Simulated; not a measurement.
Level of theory: DFT PBE, scalar-relativistic, plane waves, PAW. Cutoff 420 eV, Γ-centred meshes of about 0.25 Å⁻¹ or finer for metals and 0.3 Å⁻¹ for insulators (2π included), Gaussian smearing. These runs have no spin polarisation.

All energies are static (0 K, no zero-point motion).

Two forms of Mo₂Se₂S were relaxed alike.

A. Space group P-6m2 (No. 187), hexagonal, a = 3.336 Å, c = 10.538 Å. Mo has 3 S at 2.44 Å and 3 Se at 2.56 Å; around Se lie 3 Mo at 2.56 Å; around S lie 6 Mo at 2.44 Å.

B. Space group P2_1/m (No. 11), monoclinic, a = 6.356 Å, b = 3.307 Å, c = 9.058 Å, β = 102.6°. Mo on its first site is surrounded by 3 S at 2.33–2.37 Å, 2 Mo at 2.74 Å and 3 Se at 2.75–2.76 Å; Mo on its second site is surrounded by 3 Se at 2.50 Å, 3 Se at 2.70–2.82 Å and 2 Mo at 2.87 Å; Se on its first site has 3 Mo at 2.50 Å and 1 Mo at 2.75 Å; Se on its second site is surrounded by 5 Mo at 2.70–2.82 Å; S has 3 Mo at 2.33–2.37 Å.

Task: Which would you expect to be lower, and how large is the difference?

Result: B is lower, by 90 meV/atom. A has space group P-6m2 (No. 187), 20.3 Å³/atom and no gap on its mesh; B has space group P2_1/m (No. 11), 18.6 Å³/atom and no gap. Both come from trial cells of a structure search, whose lowest cell (P1, 18.6 Å³/atom) lies 15 meV/atom below the lower of the two.

Weakly bound directions are ill-defined at this level, which has no dispersion term (P-6m2), and this can change margins and order among such cells. Trial moments fell under 0.15 μB along the way in P-6m2 and P2_1/m; another start might hold them. With atoms moved at random, A and B came back. Some structure types and database cells were kept out of the candidates from the start, so a known form may be missing.

Time and hardware: 5 of the runs behind this (PBE cell relaxation; inputs of 5 to 20 atoms) took 13 s to 4.5 min of wall time each (median 78 s), on 1 to 4 threads of AMD EPYC 9R45 (Zen 5). Launch command of the longest: `dft run input.yaml --threads 4 --pin off --max-ram 10240MiB --backend cpu --events-out ev --progress --plain --runs-dir out`. The hosts were shared with other jobs. The program was a development build.
